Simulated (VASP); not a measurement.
Crystal: Ni.

```xyz
2
Lattice="1.5108 0.8723 2.8017 -1.5108 0.8723 2.8017 0.0000 -1.7446 2.8017" Properties=species:S:1:pos:R:3 pbc="T T T"
Ni    0.0000    0.0000    1.9125
Ni    0.0000    0.0000    6.4925
```

The cell was built by a generator and needn't be a form met in nature.

| Item | Value |
| --- | --- |
| Program | VASP 6.6.1 |
| Task | relaxation of cell and atoms |
| Functional | PBEsol |
| Potentials or basis | VASP PAW PBE potentials, release 64 (Ni) |
| Cutoff | 600 eV |
| k mesh | 6 × 6 × 6 |
| Occupations | gaussian, width 0.1 eV |
| Spin | no spin polarisation |

At the start: pressure 30.7 GPa; volume 11.08 Å³/atom.

Question: Where does the relaxation end?

Answer: Over 30 steps the energy falls by 1132.1 meV/atom and the volume is 10.28 Å³/atom (-7.2 %); space group Fm-3m (No. 225, to 0.05 Å).

The path:
```
step  energy change (eV)  largest force (eV/Å)  pressure (GPa)  volume (Å³)
   1              0.0000                4.4815           30.68        22.15
   2             -0.2889                0.0910          -22.12        29.65
   3             -0.6845                0.7856           -9.40        25.62
   4             -0.6860                0.8633           -8.40        25.47
   5             -0.6861                0.9127           -7.85        25.38
   6             -0.8077                0.5186           -0.56        23.80
   7             -0.8201                0.1936            4.64        23.07
   8             -0.8208                0.2742            3.49        23.21
   9             -0.8594                0.3073            0.32        23.48
  10             -0.8664                0.6394           -0.66        23.62
  11             -0.9044                0.7508           -1.68        23.69
  12             -1.0698                1.1550           -5.64        23.82
  13             -1.4842                1.8791          -11.26        23.68
  14             -1.6469                2.6708            3.43        22.12
  15             -1.7202                2.4770           -6.99        22.96
  16             -1.7545                2.3444           -8.08        22.93
  17             -1.8038                2.0040           -8.14        22.80
  18             -1.8061                1.9155           -7.97        22.77
  19             -1.8428                1.8962           -7.67        22.62
  20             -1.9485                1.8141           -6.87        22.18
  21             -2.1279                1.5064           -3.79        21.30
  22             -2.1815                0.2227           14.16        19.57
  23             -2.2250                0.8936            3.11        20.38
  24             -2.2295                0.6748            5.45        20.18
  25             -2.2537                0.2625            1.25        20.48
  26             -2.2589                0.0037           -1.44        20.71
  27             -2.2620                0.0311           -0.58        20.62
  28             -2.2636                0.0803            1.20        20.47
  29             -2.2637                0.0682            0.69        20.51
  30             -2.2641                0.0316            0.06        20.56
```

Final structure:
```xyz
2
Lattice="1.2192 0.7039 3.9929 -1.2192 0.7039 3.9929 0.0000 -1.4078 3.9929" Properties=species:S:1:pos:R:3 pbc="T T T"
Ni    0.0000    0.0000    2.9933
Ni    0.0000    0.0000    8.9855
```

Caveat: the k mesh is coarse (spacing up to 0.42 Å⁻¹), so the values aren't converged; the PAW data sets were made with another functional, which shifts forces and pressure a little; the run has no spin polarisation.

The PBEsol cell relaxation behind this (2 atoms in its input) took 3.6 min of wall time on one MPI rank of Intel Xeon 6975P-C (Granite Rapids). Launch command: `mpirun -np 1 vasp_std > vasp.out`. The host was shared with other jobs.
